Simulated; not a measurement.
## What DFT gives for Se2S3

```
CELL_PARAMETERS angstrom
6.55618 0.00000 0.00000
0.00000 3.45243 0.00000
-1.99992 0.00000 9.07354
ATOMIC_POSITIONS crystal
Se 0.31000 0.25000 0.00900
Se 0.69000 0.75000 0.99100
S 0.50500 0.25000 0.80300
S 0.49500 0.75000 0.19700
S 0.96300 0.25000 0.16100
S 0.03700 0.75000 0.83900
S 0.72900 0.25000 0.51600
S 0.27100 0.75000 0.48400
Se 0.10800 0.25000 0.63200
Se 0.89200 0.75000 0.36800
```

Single point with r2SCAN, no spin polarisation. Cutoff 500 eV, PAW datasets, 4×8×4 Γ-centred k mesh, methfessel-paxton filling (width 0.2873 eV).

Problem. What is the formation energy?

Solution. 0.75 eV an atom against the elements' usual phases (free molecules for gases, crystals otherwise, with no correction for O₂ or N₂), so at this geometry it isn't bound against them. Relaxing would lower it.

Problem. What does the stress say?

Solution. The pressure is 1.9 GPa (compression positive), so with the atoms held at these fractions the cell would first expand; the forces are large, so a full relaxation may end otherwise. The principal stresses -2.3, 3.9, 4.2 GPa differ, so its shape would change too.

Problem. What do density and ELF say about some of the short contacts?

Solution. S–Se at 2.49 Å: least valence density 0.50 e/Å³ and ELF 0.57 there. These are pseudo-fields; inside the PAW spheres they differ from the all-electron ones.

Problem. Which element gives electrons and which takes them?

Solution. Bader charges in e: Se +0.40 to +0.43, S -0.32 to -0.24. In the mean Se gives up most and S takes most.

Problem. What happens at the Fermi level?

Solution. It is a metal, with about 6.9 states/eV a cell as the mean within 0.25 eV of the Fermi level, mostly Se p (47 %) and S p (46 %).

Origin: a known structure type with other elements, at an estimated volume, so it need not be a known compound. Caveats: many states at the Fermi level without spin polarisation, so a magnetic state may lie lower; atoms or cell far from equilibrium; wide smearing.

The run behind this (10 atoms in its input) took 3.6 min (wall time) on one thread of Intel Xeon Platinum 8259CL (Skylake/Cascade Lake), with a peak memory of 1.3 GiB. Command: `dft run input.yaml --threads 1 --pin off --max-ram 2560MiB --backend cpu --events-out ev --progress --plain --runs-dir out`. The host was shared, and the program was a development build.
